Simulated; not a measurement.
Method: DFT PBE, scalar-relativistic, plane waves, PAW. All cells share a 420 eV cutoff and Γ-centred k meshes spaced at most about 0.3 Å⁻¹ (about 0.25 or finer for metals, 2π included). No spin polarisation.

These are static total energies at zero pressure.

Compare these two cells of Cs4In, each relaxed at this level.

A.

```
CELL_PARAMETERS angstrom
-4.82678 4.82678 4.82678
4.82678 -4.82678 4.82678
4.82678 4.82678 -4.82678
ATOMIC_POSITIONS crystal
Cs 0.50000 0.50000 0.50000
Cs 0.50000 0.00000 0.00000
Cs 0.00000 0.00000 0.50000
Cs 0.00000 0.50000 0.00000
In 0.00000 0.00000 0.00000
```

B.

```
CELL_PARAMETERS angstrom
7.88618 0.00000 0.00000
0.00000 7.88618 0.00000
0.00000 0.00000 7.88618
ATOMIC_POSITIONS crystal
Cs 0.27090 0.72910 0.72910
Cs 0.72910 0.27090 0.72910
Cs 0.72910 0.72910 0.27090
Cs 0.27090 0.27090 0.27090
In 0.00000 0.00000 0.00000
```

Question: Which would you expect to be lower, and how large is the difference?

Answer: A is lower, by 87 meV/atom. A has space group Im-3m (No. 229), 90.0 Å³/atom and no gap on its mesh; B has space group P-43m (No. 215), 98.1 Å³/atom and no gap. Counting all near atoms (those within 1.25 times the shortest distance at each site; a plus sign parts nearer from farther groups), A has Cs 2+6, In 8 and B has Cs 1, In 4. The denser one is the lower, and pressure would at first widen the difference. Even the lower one lies +0.08 eV/atom against the reference forms of the elements (uncorrected), so neither is stable at this level. In A, around Cs lie 2 In at 4.18 Å and 6 Cs at 4.83 Å; In has 8 Cs at 4.18 Å. In B, Cs is surrounded by 1 In at 3.70 Å and 3 Cs at 5.11 Å; In is surrounded by 4 Cs at 3.70 Å. Both come from invented guesses.

Cells relaxed within their symmetry can be saddle points.
